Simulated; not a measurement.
# Run, YbPb

The input, for the program (plane waves, PAW):

```yaml
crystal:
  lattice:
    - [4.33110984, 4.33110984, 0.0]
    - [0.0, 4.33110984, 5.37839038]
    - [4.33110984, 0.0, 5.37839038]
  atoms:
    - { symbol: Yb, position: [0.25, 0.25, 0.25] }
    - { symbol: Yb, position: [0.75, 0.75, 0.75] }
    - { symbol: Pb, position: [0.0, 0.0, 0.0] }
    - { symbol: Pb, position: [0.5, 0.5, 0.5] }
  symmetry: { detect: false, time_reversal: true }
kpoints:
  mp_grid: { grid: [5, 5, 5], shift: [0, 0, 0] }
  band_path:
    path:
      - [0.0, 0.0, 0.0]
      - [0.5, 0.5, 0.0]
      - [1.0, 0.5, 0.5]
      - [0.0, 0.0, 0.0]
      - [0.0, 0.5, 0.5]
      - [0.5, 1.0, 0.5]
      - [1.0, 1.0, 1.0]
      - [0.0, 0.5, 0.5]
      - [0.5, 0.5, 0.0]
      - [0.5, 1.0, 0.5]
      - [1.0, 0.5, 0.5]
    npoints: 6
magnetization:
  spin_polarized: true
scf:
  occupations: { method: fermi_dirac, width: 0.0277 }
  lower_state_search: "off"
  max_iter: 200
hamiltonian:
  pseudopotentials: { kind: paw }
  xc: pbe
basis:
  ecutwfc: 420
  fft_grid_basis: typed
output:
  forces: true
  stress: true
  eigenvalues: true
  bader: true
  populations: true
  elf: true
  write_potential: true
  volumetric_format: npy
  dos:
    e_range: [-12, 8]
    de: 0.05
    projected: { site_lists: { Pb: [Pb], Yb: [Yb] } }
checkpoint:
  read: saved_state
```

The run starts from an earlier solution of this cell. The state carries no moments; the state need not be the lowest.

Excerpt of what it printed:

```
Yb: projections on atomic orbitals take those of the free atom [Kr 4d10] 4f14 5s2 5p6 5d0 6s2, of charge +0.00 (hamiltonian.pseudopotentials.projection_atoms); the dataset's partial waves leave at most 1.5e-4 of an orbital's norm unspanned inside its sphere
Pseudopotentials: kind: paw
Pseudopotential: Yb, paw, valence charge 24, recommended cutoff 420 eV (normal), Yb.paw
Pseudopotential: Pb, paw, valence charge 14, recommended cutoff 420 eV (normal), Pb.paw
Functional definition: PBE
  exchange = pbe_x(kappa = kappa, mu = beta*pi^2/3)
  correlation = pbe_c(beta = beta)
Crystal: 4 atoms, lattice volume = 201.781 Å³
Basis set: ecut = 420 eV, 3977 PW (Γ), exchange–correlation on 90×96×96 points (8 copies of the dense FFT grid, shifted against one another)
Bands: 46, of which v1, the nominal top of the filled ones, is band 38 counted from 1 (37 counted from 0)
Symmetry: 1 space group operations
k-points: 63 of 125 (time reversal used)
Initial density: read from a saved state, or passed on in memory by an earlier SCF of this step, an earlier step, the calling program or the single point that the run made first
Functional: x = pbe(κ = 0.804, μ = 0.2195), c = pbe(β = 0.0667)
SCF iter   1: F=—  Δρ=3.16e-4  dr2=1.35e-3  dr2_m=4.18e-12  M=-0.000 μB ∫|m|=0.000 μB
SCF iter   2: F=—  Δρ=2.89e-4  dr2=1.14e-3  dr2_m=3.89e-12  M=-0.000 μB ∫|m|=0.000 μB
SCF iter   3: F=—  Δρ=5.01e-4  dr2=2.27e-3  dr2_m=1.58e-12  M=0.000 μB ∫|m|=0.000 μB  recentre
SCF iter   4: F=—  Δρ=2.03e-4  dr2=7.50e-4  dr2_m=2.22e-12  M=0.000 μB ∫|m|=0.000 μB
SCF iter   5: F=—  Δρ=1.59e-4  dr2=3.77e-4  dr2_m=1.70e-11  M=0.000 μB ∫|m|=0.000 μB
SCF iter   6: F=—  Δρ=7.25e-5  dr2=4.72e-5  dr2_m=1.92e-11  M=0.000 μB ∫|m|=0.000 μB
SCF iter   7: F=—  Δρ=3.56e-5  dr2=1.16e-5  dr2_m=2.07e-11  M=0.000 μB ∫|m|=0.000 μB
SCF iter   8: F=—  Δρ=3.58e-5  dr2=9.96e-6  dr2_m=9.65e-12  M=0.000 μB ∫|m|=0.000 μB
SCF iter   9: F=—  Δρ=1.91e-5  dr2=3.69e-6  dr2_m=4.81e-12  M=-0.000 μB ∫|m|=0.000 μB
SCF iter  10: F=—  Δρ=1.93e-6  dr2=4.23e-8  dr2_m=5.95e-13  M=-0.000 μB ∫|m|=0.000 μB
SCF iter  11: F=-51402.1554 eV  Δρ=1.49e-6  dr2=2.09e-8  dr2_m=9.61e-14  M=-0.000 μB ∫|m|=0.000 μB
Magnetization:  0.0000 μB (38.0000 up, 38.0000 down)
Absolute magnetization: 0.0000 μB (∫|ρ↑−ρ↓|, with the PAW one-centre terms)
Spin contamination: 0.0000 ħ² per cell (⟨S²⟩ above its minimum at these occupations)
Per-site moments (μB) at R_I (Å): [(2.722e-8, 1.6812), (3.018e-8, 1.6812), (-2.781e-8, 1.6812), (-2.684e-8, 1.6812)]
Free energy (F): -51402.1554 eV
Harris-Foulkes:  -51402.1554 eV  (|F-HF|=1.80e-8)
Internal energy: -51402.1451 eV  (E = F + TS)
E sigma→0 (E₀):  -51402.1503 eV
Entropy (-TS):   -0.0103 eV (-2.568 meV/atom)
Fermi energy:    5.9783 eV
--- Per-component energies (eV) ---
  E_band       = -427.8294
  E_kinetic    = 1260.1064
  E_local      = -17144.9251  (includes V_loc(G=0)·N_el)
  E_nonlocal   = 1825.9240
  E_hartree    = 7371.9624
  E_xc         = -754.4325
  E_vxc        = -653.4234  (∫ρ·V_xc dr)
  E_paw        = -35534.1873  (= ΣΔE_a)
  E_vpaw       = -459.4354  (= ΣTr[D̂ρ^β])
  E_aug_tail   = 0.0001  (compensation charges beyond the density's cutoff)
  E_ewald      = -8426.5931
  E_smearing   = -0.0103  (= −TS)
--- Stress (GPa, compression-positive) ---
       -6.0521       0.0000       0.0000
        0.0000      -6.0521       0.0000
        0.0000       0.0000      -6.3252
  P = ⅓ Tr σ = -6.1431 GPa (-61.431 kbar)
--- Löwdin populations: 4 sites ---
  site symbol       q [e]    m [muB]
     0     Yb     23.6694     0.0000
     1     Yb     23.6694     0.0000
     2     Pb     14.2614     0.0000
     3     Pb     14.2614     0.0000
  spilling = 0.0018 (of n_electrons = 76.0000)
--- Bader charges: 4 sites ---
  site symbol  charge [e]  shift [e]    m [muB]
     0     Yb      0.9493     0.0000     0.0000
     1     Yb      0.9493     0.0000     0.0000
     2     Pb     -0.9493     0.0000     0.0000
     3     Pb     -0.9493     0.0000     0.0000
```

Origin: a known structure type with other elements, at an estimated volume, so it need not be a known compound. Caveats: f levels without a U or exact exchange are poorly placed.

The run behind this (4 atoms in its input) took 4.2 min on one thread (processor not recorded). The program was a development build.
